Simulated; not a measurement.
Start of a relaxation of InGa₃N₄:

```xyz
8
Lattice="-2.4818 2.4818 4.9637 2.4818 -2.4818 4.9637 2.4818 2.4818 -4.9637" Properties=species:S:1:pos:R:3 pbc="T T T"
In    0.0000    0.0000    4.9637
Ga    0.0000    2.4818    2.4818
Ga    2.4818    0.0000    2.4818
Ga    0.0000    0.0000    0.0000
N    -1.2409    1.2409    6.2046
N     1.2409    1.2409    3.7228
N     1.2409   -1.2409    6.2046
N     1.2409    1.2409   -1.2409
```

Method: DFT PBE, scalar-relativistic, plane waves, PAW. Cutoff 420 eV, Gaussian smearing, Γ-centred meshes. Cell and atoms relax first on a coarse mesh and then on a converged one. In between, the cell is made exact in the group found at 0.06 Å. The steps can't lower the symmetry of their start. No spin polarisation in the relaxation; trial moments died out in a coarse test.

A guess keeps its type if space group and coordination stay and the shape of the cell changes little (axis ratios within about 15 %, angles within 6°); the volume may change.

Question: Will the relaxed cell still be of the starting type?

Answer: It keeps its type. The symmetry stays I-42m (No. 121). The volume per atom shrinks by 16.7 %, from 15.3 to 12.7 Å³. The shortest distance goes from 2.15 Å (Ga–N and In–N) to 1.97 Å (Ga–N). The ratio c/a of the conventional cell changes by a factor of 0.99. Counting neighbours within 15 % of an atom's shortest distance, the start has Ga 4, In 4, N 4 and the end Ga 4, In 4, N 4.

The last run used an 8×8×8 mesh for its 8-atom cell and Gaussian smearing of 0.02 eV. A structure relaxed within its symmetry needn't be a true minimum.

Wall times with 8 atoms in the input, where recorded: PBE single point (2 runs), 25 to 98 s each; PBE cell relaxation (2 runs), 2.9 to 3.5 min each. They ran on one thread of Intel Xeon at 2.5 GHz (Skylake/Cascade Lake). Launch command: `dft run input.yaml --threads 1 --pin off --max-ram 2560MiB --backend cpu --events-out ev --progress --plain --runs-dir out`. Each time covers all that its run computed. The hosts were shared, so the times are rough. The program was a development build.
